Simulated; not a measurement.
AlGaN2, ordered on the rocksalt lattice (P4/mmm) with 4 atoms a cell, relaxed with r2SCAN. The symmetry is P4/mmm (No. 123, tetragonal); a = 2.923 Å, c = 4.137 Å in the conventional setting, 8.83 Å³ an atom. Around Al lie 6 N at 2.07 Å; around N lie 4 Ga at 2.07 Å and 2 Al at 2.07 Å; around Ga lie 6 N at 2.07 Å; around N lie 4 Al at 2.07 Å and 2 Ga at 2.07 Å.

```yaml
crystal:
  lattice:
    - [2.92256, 0.00000, 0.00000]
    - [0.00000, 2.92256, 0.00000]
    - [0.00000, 0.00000, 4.13723]
  atoms:
    - { symbol: Al, position: [0.00000, 0.00000, 0.00000] }
    - { symbol: N, position: [0.00000, 0.00000, 0.50000] }
    - { symbol: Ga, position: [0.50000, 0.50000, 0.50000] }
    - { symbol: N, position: [0.50000, 0.50000, 0.00000] }
```

4 runs of a plane-wave code on this cell differ in the functional (and in the settings that go with it). Levels are in eV from each run's valence top; v1 is the last filled band, c1 the first empty one.

Run A, mean stress 0.0 GPa (compression positive):

| point | v4 | v3 | v2 | v1 | c1 | c2 |
| --- | --- | --- | --- | --- | --- | --- |
| Γ | -3.03 | -0.28 | -0.28 | -0.28 | 2.64 | 5.13 |
| X | -4.35 | -3.67 | -1.30 | -0.15 | 8.06 | 8.15 |
| M | -3.15 | -3.04 | -3.04 | -2.92 | 1.75 | 4.66 |

Run B, mean stress +7.4 GPa (compression positive):

| point | v4 | v3 | v2 | v1 | c1 | c2 |
| --- | --- | --- | --- | --- | --- | --- |
| Γ | -2.96 | -0.29 | -0.29 | -0.29 | 2.04 | 4.35 |
| X | -4.30 | -3.59 | -1.25 | -0.15 | 7.27 | 7.36 |
| M | -3.07 | -2.96 | -2.96 | -2.83 | 1.18 | 3.83 |

Run C, mean stress -1.5 GPa (compression positive):

| point | v4 | v3 | v2 | v1 | c1 | c2 |
| --- | --- | --- | --- | --- | --- | --- |
| Γ | -3.18 | -0.28 | -0.28 | -0.27 | 3.41 | 5.78 |
| X | -4.58 | -3.93 | -1.34 | -0.16 | 8.74 | 8.91 |
| M | -3.26 | -3.18 | -3.18 | -3.09 | 2.55 | 5.18 |

Run D, mean stress -1.6 GPa (compression positive):

| point | v4 | v3 | v2 | v1 | c1 | c2 |
| --- | --- | --- | --- | --- | --- | --- |
| Γ | -3.20 | -0.29 | -0.29 | -0.28 | 4.12 | 6.51 |
| X | -4.62 | -3.97 | -1.36 | -0.17 | 9.48 | 9.65 |
| M | -3.27 | -3.20 | -3.20 | -3.11 | 3.25 | 5.92 |

Problem. Match the runs to PBE, r2SCAN, HSE06, PBE0.

Solution. A is r2SCAN, B is PBE, C is HSE06, D is PBE0. In order of the gap: PBE 1.18, r2SCAN 1.75, HSE06 2.55, PBE0 3.25 eV. The stress vanishes for r2SCAN, which relaxed the cell.

These are computed values for a spin-unpolarised cell that may be hypothetical; none is a measurement.

The program warns that its thresholds are loose for a hybrid's stress.

The meshes of the hybrids are coarse, so their gaps aren't converged to the digits shown.

Wall time of the runs with 4 atoms in the input: PBE band structure, 2.1 s; r2SCAN single point, 4.3 s; PBE relaxation, 14 s; r2SCAN relaxation, 14 s; PBE0 single point, 53 s; HSE06 single point, 60 s. They ran on 2 threads of AMD EPYC 7R43 (Zen 3). Launch command: `dft run input.yaml --threads 2 --pin off --max-ram 2211MiB --backend cpu --events-out ev --progress --plain --runs-dir out`. This isn't a like-for-like benchmark. The hosts were shared with other jobs. The program was a development build.
